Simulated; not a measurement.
All numbers below come from DFT PBE, scalar-relativistic, plane waves, PAW, and for the lanthanide a 4f-in-core norm-conserving potential. Cutoff 770 eV, Γ-centred meshes of about 0.25 Å⁻¹ or finer for metals and 0.3 Å⁻¹ for insulators (2π included), Gaussian smearing. No spin polarisation.

All energies are static (0 K, no zero-point motion).

Two forms of ErB₄ were relaxed alike.

1.

Space group P4/mmm (No. 123). a = 4.063 Å, b = 4.063 Å, c = 3.363 Å, α = 90.00°, β = 90.00°, γ = 90.00°
```tsv
atom	site	symmetry	x	y	z
Er	1c	4/mmm	0.5000	0.5000	0.0000
B	4m	m2m.	0.7031	0.0000	0.5000
```

2.

Space group P6_3/mmc (No. 194). a = 4.470 Å, b = 4.470 Å, c = 6.626 Å, α = 90.00°, β = 90.00°, γ = 120.00°
```csv
atom,site,symmetry,x,y,z
Er,2a,-3m.,0.0000,0.0000,0.5000
B,6h,mm2,0.5453,0.4547,0.2500
B,2c,-6m2,0.3333,0.6667,0.2500
```

Problem. Which is lower in energy, and by how much?

Solution. Cell 2 is lower, by 15 meV/atom. Cell 1 has space group P4/mmm (No. 123), 11.1 Å³/atom and no gap on its mesh; cell 2 has space group P6_3/mmc (No. 194), 11.5 Å³/atom and no gap. Counting B atoms around Er (those within 1.25 times the shortest such distance or 1.15 times the sum of covalent radii, 1.27 where that leaves under three; a plus sign parts nearer from farther groups), cell 1 has Er 16 and cell 2 has Er 12+6. Cell 1 and cell 2 both hold B–B nets. The lower one is the more open, so pressure narrows the difference. Both come from trial cells of a structure search, whose lowest cell (Pmma, 11.3 Å³/atom) lies 71 meV/atom below the lower of the two. The part of the Crystallography Open Database at hand lists ErB4 in space group No. 127, which no cell shown has.

For metals, differences of a few meV/atom aren't resolved. With atoms moved at random, cell 1 (by 78 meV/atom) and cell 2 (by 57 meV/atom) fell into a lower structure. Some structure types and database cells were kept out of the candidates from the start, so a known form may be missing.

The lanthanide is trivalent by construction, without f bands, f moments or other valences.

Run times: 3 of the runs behind this (PBE cell relaxation; inputs of 5 to 10 atoms) took 20 s to 3.2 min of wall time each, on one thread of Intel Xeon 6975P-C (Granite Rapids). Launch command: `dft run input.yaml --threads 1 --pin off --max-ram 2816MiB --backend cpu --events-out ev --progress --plain --runs-dir out`. The hosts were shared with other jobs. The program was a development build.
